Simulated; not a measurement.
**Cl started on an O site in monoclinic HfO2, 96 atoms, charge +1 (first site at 0.464, 0.419, 0.580 in fractions of the cell)**

All numbers come from an electronic-structure code (PAW, plane waves, no spin–orbit coupling) at the single k point (¼, ¼, ¼) without its symmetry partners. The atoms were relaxed with PBEsol in a fixed cell; other functionals are single points on those atoms unless said otherwise. The valence top and gap of the host come from its small cell on a dense mesh, with the band extrema sought between the mesh points, lined up by the mean potential, PBEsol gap 3.97 eV, HSE06 gap 5.67 eV, r²SCAN gap 4.58 eV. The charge correction uses an assumed dielectric constant of 18.

Cell: a = 10.192 Å, b = 10.353 Å, c = 10.541 Å, α = 90.00°, β = 99.61°, γ = 90.00°.

Nearest atoms after relaxation, from the placed atom (for vacancies from the middle of the vacant sites): Hf at 2.39 Å, Hf at 2.40 Å, Hf at 2.58 Å, O at 2.60 Å, O at 2.63 Å, O at 2.70 Å, O at 2.76 Å, O at 2.79 Å.

Chemical potentials μ are those of reference phases of the elements at zero temperature by the same functional (the usual solids, diamond for C, grey Sn, and the molecules H2, N2, O2, F2, Cl2, Br2 and S8).

| functional | E(defect) − E(host) − Σ nμ + q·E_VBM (eV) | monopole (eV) | alignment (eV) | formation energy at E_F = VBM (eV) | moment (μB) | wall time, shared host |
| --- | --- | --- | --- | --- | --- | --- |
| PBEsol | 1.56 | 0.11 | 0.05 | 1.72 | 0 (no spin) | 17 s on NVIDIA GB300 (relaxation) |
| HSE06 | 0.89 | 0.11 | 0.06 | 1.06 | 0 (no spin) | 82 s on NVIDIA GB300 |
| r²SCAN | 1.60 | 0.11 | 0.06 | 1.77 | 0 (no spin) | 8.3 s on NVIDIA GB300 |

HSE06 one-electron levels near the gap (the ten most localised at most), from the host's valence top, not corrected for the charge's images:

```csv
level (eV),spin,filling,atoms sharing it,element of the atom with most weight
-0.29,both,2.00,38.9,spread
-0.22,both,2.00,18.6,O
-0.08,both,2.00,23.2,O
-0.05,both,2.00,26.6,O
5.83,both,0.00,31.5,spread
```

r²SCAN one-electron levels near the gap (the ten most localised at most), from the host's valence top, not corrected for the charge's images:

```tsv
level (eV)	spin	filling	atoms sharing it	element of the atom with most weight
-0.27	both	2.00	41.2	spread
-0.21	both	2.00	19.6	O
-0.08	both	2.00	24.6	O
-0.05	both	2.00	28.4	O
4.73	both	0.00	31.4	spread
```

All elements are taken at their own reference at once; growth conditions shift these energies, within the limits that competing phases set.

One k point and a cell of this size can leave errors of several tenths of an eV in such numbers.
